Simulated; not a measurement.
**Competing defect configurations in cubic perovskite CsCaF3, charge 0**

Calculated with an electronic-structure code (density functional theory, PAW, plane waves); no spin–orbit coupling unless a column names it. Supercell Cs7BiCa8F23, charge 0, a = 8.989 Å, b = 8.989 Å, c = 8.989 Å, α = 90.00°, β = 90.00°, γ = 90.00°, the single k point (¼, ¼, ¼) without its symmetry partners. All starts hold the same atoms, so total energies compare directly. Each was relaxed with PBEsol in a fixed cell; other functionals are single points on PBEsol atoms.

Starts (places in fractions of the cell):
- start 1: Bi started on a Cs site and a F vacancy, 5.50 Å apart on the ideal sites at (0.500, 0.500, 0.500; 0.250, 0.250, 0.000)
- start 2: Bi started on a Cs site and a F vacancy, 3.18 Å apart on the ideal sites at (0.500, 0.500, 0.500; 0.250, 0.250, 0.500)

Question: Which start is likely to end lowest, and by about how much?

Answer: PBEsol: start 2, by 0.52 eV over the next; HSE06: start 2, by 0.34 eV over the next.

| start | PBEsol energy above the lowest (eV) | HSE06 energy above the lowest (eV) | moment (μB; PBEsol, HSE06) | nearest atoms at the end (Å) |
| --- | --- | --- | --- | --- |
| start 1 | 0.52 | 0.34 | 3.0; 3.0 | F 3.32, F 3.33, F 3.33, F 3.34 |
| start 2 | 0.00 | 0.00 | 1.0; 1.0 | F 2.47, F 2.48, F 3.13, F 3.14 |

The functionals agree on the lowest. By HSE06 the Boltzmann weight of the second against the lowest is about 0.02 at 1000 K, before site counts and vibrations. By HSE06, against the pair started farthest apart (start 1), the nearest (start 2) lies 0.34 eV lower; the far pair isn't yet free of its partner and images. The ends differ in spin, and semilocal functionals are unreliable for the order of spin states.

Nearest atoms count from the first placed atom, else from the first vacant site. Each end is a point of small forces, not tested as a minimum, and a lower structure may exist that no start reached. The ideal cubic host may itself distort, and open points of one kind can be equal by symmetry.

Wall times with 39 atoms in the input: PBEsol relaxation (2 runs), 7 to 59 s each on 7 to 8 threads, plus one NVIDIA GB200 GPU for one of the runs; HSE06 single point (2 runs), 14 s to 4.5 min each on 7 to 8 threads, plus one NVIDIA GB200 GPU for one of the runs. They ran on 7 to 8 threads of Arm Neoverse V2, plus one NVIDIA GB200 GPU for 2 of the runs. Launch command of the longest: `dft run in.yaml --threads 7 --pin off --max-ram 13300MiB --runs-dir r --events-out ev --progress --plain`. This isn't a like-for-like benchmark. The machines were shared, and the program was a development build.
